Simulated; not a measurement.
## Mg in wurtzite AlN: two kinds of site compared

Calculated with an electronic-structure code (density functional theory, PAW, plane waves); no spin–orbit coupling unless a column names it. Supercells of about 97 atoms, the single k point (¼, ¼, ¼) without its symmetry partners; each charge state relaxed with PBEsol, HSE06 on those atoms; monopole and alignment terms included (assumed dielectric constant 8.5). The valence top and gap of the host come from its small cell on a dense mesh, with the band extrema sought between the mesh points, lined up by the mean potential; the HSE06 gap is 5.54 eV. E₀ is the formation energy against the elements with the Fermi level at the valence top. One formula unit forms from the elements with ΔH = -3.03 eV.

```tsv
site	change in Al atoms	change in N atoms	charge q	E₀ (eV)	moment (μB)	nearest atoms at the end (Å)
Mg started in the widest void	0	0	+2	-1.01	0 (no spin)	N 2.01, N 2.01, N 2.01, N 2.27
Mg started in the widest void	0	0	+1	4.20	1.0	N 2.02, N 2.03, N 2.03, N 2.26
Mg started in the widest void	0	0	0	9.42	0 (no spin)	N 2.06, N 2.06, N 2.06, N 2.28
Mg started on an Al site	-1	0	−1	4.66	0 (no spin)	N 2.02, N 2.02, N 2.02, N 2.05
```

With Δμ(Al) + Δμ(N) = ΔH, both Δμ ≤ 0, a state costs E = E₀ − ΣΔn·Δμ + q·E_F. The potential of Mg shifts all rows alike, so it doesn't bear on the site.

Q: At the Al-rich limit (Δμ(Al) = 0.00, Δμ(N) = -3.03 eV) with the Fermi level at mid-gap (2.77 eV), which site wins among these states?

A: Mg started on an Al site, q = −1: 1.89 eV; Mg started in the widest void, q = +2: 4.53 eV. The first lies 2.64 eV below the second.

Q: At the N-rich limit (Δμ(Al) = -3.03, Δμ(N) = 0.00 eV) with the Fermi level at mid-gap (2.77 eV), which site wins among these states?

A: Mg started on an Al site, q = −1: -1.14 eV; Mg started in the widest void, q = +2: 4.53 eV. The first lies 5.67 eV below the second.

States whose charge sits in a host band, or whose spin is in doubt, are left out. One k point without its symmetry partners, a small cell and PBEsol atoms leave errors of several tenths of an eV. Sites or charges missing from the table could lie lower, so a margin could be narrower or wider. A negative energy means that the potential of Mg must lie below its element's, or that the Fermi level can't stay there.

Run times: 8 of the runs behind this (HSE06 single point) needed 6.1 s to 12 min of wall time each (median 24 s), on 7 to 8 threads of Arm Neoverse V2 (where recorded), plus one NVIDIA GB300 GPU for 4 of the runs. Some machines were shared with other jobs. The program was a development build.
